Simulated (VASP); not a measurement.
## Mg: electric field gradients with r2SCAN

The system is Mg.

```xyz
1
Lattice="-1.7919 1.7919 1.7919 1.7919 -1.7919 1.7919 1.7919 1.7919 -1.7919" Properties=species:S:1:pos:R:3 pbc="T T T"
Mg    0.0000    0.0000    0.0000
```

This isn't the form of Mg at room conditions, which is hcp.

```yaml
Program: VASP 6.6.1
Task: electric field gradients
Functional: r2SCAN
Potentials_or_basis: VASP PAW PBE potentials, release 64 (Mg)
Cutoff: 520 eV
k_mesh: 13 × 13 × 13
Occupations: fermi-dirac, width 0.05 eV
Spin: no spin polarisation
Dipole_correction: no
Further_INCAR_settings: ALGO = Normal; EDIFF = 1e-08; NBANDS = 7
```

| Property | Result |
| --- | --- |
| Pressure | -1.0 GPa |
| Band gap on the k mesh | none (metal or under the smearing width) |

Levels at points of the mesh, in eV from the Fermi level:
| k point | band 1 | band 2 | band 3 | band 4 | band 5 | band 6 |
| --- | --- | --- | --- | --- | --- | --- |
| (0.00, 0.00, 0.00) | -7.43 | 13.84 | 13.84 | 13.84 | 16.00 | 16.00 |

Electric field gradients, principal values (V/Å²):
```
atom    Vxx    Vyy    Vzz
1 Mg  0.000  0.000  0.000
```

Wall time 37 s on 1 thread of AMD EPYC 9R45 (Zen 5), with other jobs on the host, peak memory 0.11 GiB.

Caveat: the PAW data sets were made with another functional, which shifts forces and pressure a little.
